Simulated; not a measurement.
CsI: all-electron results

```
Cs I
1.0
     0.00000    3.92710    3.92710
     3.92710    0.00000    3.92710
     3.92710    3.92710    0.00000
Cs I
1 1
Direct
  0.00000 0.00000 0.00000
  0.50000 0.50000 0.50000
```

Atoms are numbered in the order listed.

The conventional cell has a = 7.854 Å, b = 7.854 Å, c = 7.854 Å, α = 90.00°, β = 90.00°, γ = 90.00°. Cs (atom 1) has 6 I at 3.93 Å as nearest neighbours. Around I (atom 2) lie 6 Cs at 3.93 Å.

The structure comes from a relaxation in the same program, started in the rocksalt type, and has space group Fm-3m. Whether it is a known phase or the ground state wasn't checked.

Spin–orbit coupling is left out, though it moves levels of the heavy atoms by tenths of an eV or more.

All numbers are computed: DFT, PBE, all-electron LAPW, scalar-relativistic; DFT, PBE, PAW with the program's default frozen-core files, scalar-relativistic.

For LAPW: a Γ-centred 9×9×9 k mesh, Fermi–Dirac smearing of 0.05 eV, basis error target 0.25 meV/atom, no spin polarisation. PAW takes a cutoff of 420 eV at this cell. The runs share mesh, smearing and spin set-up. Values come from LAPW unless marked.

```yaml
Band_gap: 3.87 eV, direct at Γ
Löwdin_charges_with_0.06_e_of_the_cell_spilling_out_of_the_atomic_basis_so_their_sizes_and_signs_hang_on_that_basis: Cs1 0.75, I2 -0.69 e
Bader_charges_from_the_PAW_run: Cs1 +0.81, I2 -0.81 e
Volume_per_atom: 60.56 Å³
Pressure_at_this_cell: 0.01 GPa
```

Time and hardware: of two timed runs behind this (inputs of 2 atoms), the shorter needed 18 s of wall time and the longer 19 s, on one thread of Arm Neoverse V2. Launch command: `dft run input.yaml --threads 1 --pin off --max-ram 2048MiB --backend cpu --events-out ev --progress --plain --runs-dir out`. The hosts were shared with other jobs. The program was a development build.
